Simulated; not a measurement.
B4Sb3As, ordered on the zincblende lattice (P-4m2) with 8 atoms a cell at its r2SCAN geometry, run at 3 levels of theory. Note: simulated data, non-magnetic, for a generated structure that need not be the stable one.

The PBE+SOC input:
```yaml
crystal:
  lattice:
    - [3.6321149688, 0.0, 0.0]
    - [0.0, 3.6321149688, 0.0]
    - [0.0, 0.0, 10.2807370052]
  atoms:
    - { symbol: As, position: [0.0, 0.0, 0.0] }
    - { symbol: B, position: [0.0, 0.5, 0.888135113] }
    - { symbol: Sb, position: [0.5, 0.5, 0.7580791218] }
    - { symbol: B, position: [0.5, 0.0, 0.6291077711] }
    - { symbol: Sb, position: [0.0, 0.0, 0.5] }
    - { symbol: B, position: [0.0, 0.5, 0.3708922289] }
    - { symbol: Sb, position: [0.5, 0.5, 0.2419208782] }
    - { symbol: B, position: [0.5, 0.0, 0.111864887] }
kpoints:
  mp_grid: { grid: [8, 8, 4] }
  band_path:
    path:
      - [0.0, 0.0, 0.0]
      - [0.0, 0.5, 0.0]
      - [0.5, 0.5, 0.0]
      - [0.0, 0.0, 0.5]
      - [0.0, 0.5, 0.5]
      - [0.5, 0.5, 0.5]
      - [0.0, 0.0, 0.346354]
    npoints: 1
hamiltonian:
  xc: pbe
scf:
  occupations: { method: fermi_dirac, width: 0.02 }
  n_extra_bands: 12
magnetization:
  noncollinear: true
  spin_orbit: true
output:
  forces: true
  stress: true
  eigenvalues: true
  write_density: true
  write_potential: true
  elf: true
  volumetric_format: npy
```

Main results, then, where recorded, the levels near the gap in eV from the Fermi energy (columns number the bands from 0), one row a point of the path (Γ, X, M, Z, R, A, Γ–Z (0.69)):
```
Crystal: 8 atoms, lattice volume = 135.626 Å³
Symmetry: 8 space group operations + 8 with time reversal
Magnetic group: BNS 115.284 (UNI 944)
```
```
Basis set: ecut = 420 eV, 2595 PW (Γ)
k-points: 45 of 256 (time reversal used)
SCF converged after 9 iterations
Free energy (F): -24938.117808 eV
Fermi energy:    11.061395 eV
--- Forces (eV/Å), atoms counted from 1 ---
  atom   1  As      0.00000      0.00000      0.00000
  atom   2  B       0.00000      0.00000      0.03411
  atom   3  Sb      0.00000      0.00000      0.00014
  atom   4  B       0.00000      0.00000    -0.00112
  atom   5  Sb      0.00000      0.00000      0.00000
  atom   6  B       0.00000      0.00000      0.00112
  atom   7  Sb      0.00000      0.00000    -0.00014
  atom   8  B       0.00000      0.00000    -0.03411
--- Stress (GPa, compression-positive) ---
        1.421469       0.000000       0.000000
        0.000000       1.421469       0.000000
        0.000000       0.000000       1.586241
  P = ⅓ Tr σ = 1.4764 GPa (14.764 kbar)
```
```tsv
band_66	band_67	band_68	band_69	band_70	band_71	band_72	band_73	band_74	band_75	band_76	band_77
-0.636	-0.636	-0.322	-0.322	-0.272	-0.272	0.310	0.310	0.518	0.518	0.964	0.964
-1.942	-1.942	-1.826	-1.826	-1.734	-1.734	0.930	0.930	1.762	1.762	2.350	2.350
-4.244	-4.244	-4.056	-4.056	-3.874	-3.874	0.464	0.464	0.478	0.478	0.995	0.995
-1.485	-1.485	-1.326	-1.326	-1.091	-1.091	0.295	0.295	0.388	0.388	1.375	1.375
-1.889	-1.889	-1.865	-1.865	-1.834	-1.834	1.379	1.379	2.529	2.529	2.628	2.628
-4.575	-4.575	-4.517	-4.517	-4.383	-4.383	1.588	1.588	1.627	1.627	1.924	1.924
-1.334	-1.334	-0.982	-0.982	-0.812	-0.812	0.293	0.293	0.420	0.420	1.251	1.251
```

With PBE+SOC the valence top lies at Γ and the conduction bottom at Γ–Z (0.69 of the way from Γ), 0.57 eV higher; the smallest vertical gap, at Γ, is 0.58 eV. Least and direct gap differ so little that the kind isn't settled.

r2SCAN. Against the first input these blocks differ (the band path and keys that only write files left aside):
```yaml
hamiltonian:
  xc: r2scan
scf:
  occupations: { method: fixed }
  n_extra_bands: 6
```
(magnetization left out)

```
Basis set: ecut = 500 eV, 3413 PW (Γ)
k-points: 45 of 256 (time reversal used)
SCF converged after 7 iterations
Free energy (F): -24986.163916 eV
Fermi energy:    10.656604 eV
--- Forces (eV/Å), atoms counted from 1 ---
  atom   1  As      0.00000      0.00000      0.00000
  atom   2  B       0.00000      0.00000    -0.00336
  atom   3  Sb      0.00000      0.00000    -0.00013
  atom   4  B       0.00000      0.00000      0.00034
  atom   5  Sb      0.00000      0.00000      0.00000
  atom   6  B       0.00000      0.00000    -0.00034
  atom   7  Sb      0.00000      0.00000      0.00013
  atom   8  B       0.00000      0.00000      0.00336
--- Stress (GPa, compression-positive) ---
       -0.059150       0.000000       0.000000
        0.000000      -0.059150       0.000000
        0.000000       0.000000       0.110808
  P = ⅓ Tr σ = -0.0025 GPa (-0.025 kbar)
```
```tsv
band_33	band_34	band_35	band_36	band_37	band_38
-0.079	0.000	0.000	0.775	1.045	1.467
-1.681	-1.602	-1.522	1.466	2.358	2.954
-4.004	-4.004	-3.807	0.954	0.954	1.559
-1.320	-0.905	-0.905	0.763	0.893	1.927
-1.631	-1.605	-1.576	1.932	3.156	3.264
-4.511	-4.430	-4.287	2.149	2.149	2.522
-0.915	-0.600	-0.600	0.762	0.926	1.792
```

The r2SCAN gap is indirect, 0.76 eV (Γ to Γ–Z (0.69 of the way from Γ)), below the direct gap of 0.77 eV at Γ. Least and direct gap differ so little that the kind isn't settled. The mean stress is close to zero (0.00 GPa).

Problem. Another run on the same cell gave
```
Basis set: ecut = 420 eV, 2595 PW (Γ)
k-points: 12 of 32
hybrid outer 1: dexx = +2.832e-2 eV, tail = 1.50e-4 eV
hybrid outer 2: dexx = +4.377e-6 eV, tail = 6.32e-8 eV, Δε = 2.60e-3 eV, ΔF = 8.45e-4 eV/Å
hybrid SCF converged: 2 outer / 13 inner (+5 warm-up)
Free energy (F): -24943.142849 eV
Fermi energy:    10.036126 eV
--- Forces (eV/Å), atoms counted from 1 ---
  atom   1  As      0.00000      0.00000      0.00000
  atom   2  B       0.00000      0.00000    -0.00214
  atom   3  Sb      0.00000      0.00000    -0.00455
  atom   4  B       0.00000      0.00000    -0.00305
  atom   5  Sb      0.00000      0.00000      0.00000
  atom   6  B       0.00000      0.00000      0.00305
  atom   7  Sb      0.00000      0.00000      0.00455
  atom   8  B       0.00000      0.00000      0.00214
--- Stress (GPa, compression-positive) ---
       -1.105252       0.000000       0.000000
        0.000000      -1.105252       0.000000
        0.000000       0.000000      -2.043093
  P = ⅓ Tr σ = -1.4179 GPa (-14.179 kbar)
```
```tsv
band_33	band_34	band_35	band_36	band_37	band_38
-0.037	0.000	0.000	1.928	2.183	2.602
-1.768	-1.680	-1.599	2.698	3.580	4.202
-4.177	-4.177	-3.973	2.031	2.031	2.638
-1.353	-0.925	-0.925	1.922	1.998	3.078
-1.715	-1.683	-1.656	3.202	4.403	4.504
-4.736	-4.642	-4.494	3.272	3.272	3.674
-0.881	-0.602	-0.602	1.914	2.041	2.935
```
Which level of theory and mesh gave it?

Solution. It is PBE0, judged by the exchange loop and the size of the gap (a near hybrid could fit too), on 4×4×2; the blocks that differ from the first input, but for the band path:
```yaml
kpoints:
  mp_grid: { grid: [4, 4, 2] }
hamiltonian:
  xc: pbe0
scf:
  occupations: { method: fixed }
  n_extra_bands: 6
```
(magnetization left out)
With PBE0 the valence top lies at Γ and the conduction bottom at Γ–Z (0.69 of the way from Γ), 1.91 eV higher; the smallest vertical gap, at Γ, is 1.93 eV. Least and direct gap differ so little that the kind isn't settled. The mean pressure at these positions is -1.4 GPa, compression counted positive. (The program warns that its thresholds are loose for a hybrid's stress.)

The hybrids run on coarser meshes, which limits their stresses and small splittings of levels.

Totals of different functionals, or with and without spin-orbit coupling, can't be compared.

Only the levels marked +SOC include spin-orbit coupling.

Timing: 6 timed runs behind this (inputs of 8 atoms) needed 9.7 to 54 s of wall time each (median 17 s), on 4 threads of Intel Xeon Platinum 8488C (Sapphire Rapids). Of these: PBE relaxation, 9.7 s; PBE band structure, 9.9 s; r2SCAN single point, 10 s; r2SCAN relaxation, 24 s; PBE0 single point, 54 s. Launch command: `dft run input.yaml --threads 4 --pin off --max-ram 6451MiB --backend cpu --events-out ev --progress --plain --runs-dir out`. Each time covers all that its run computed. The hosts were shared, so the times are rough. The program was a development build.
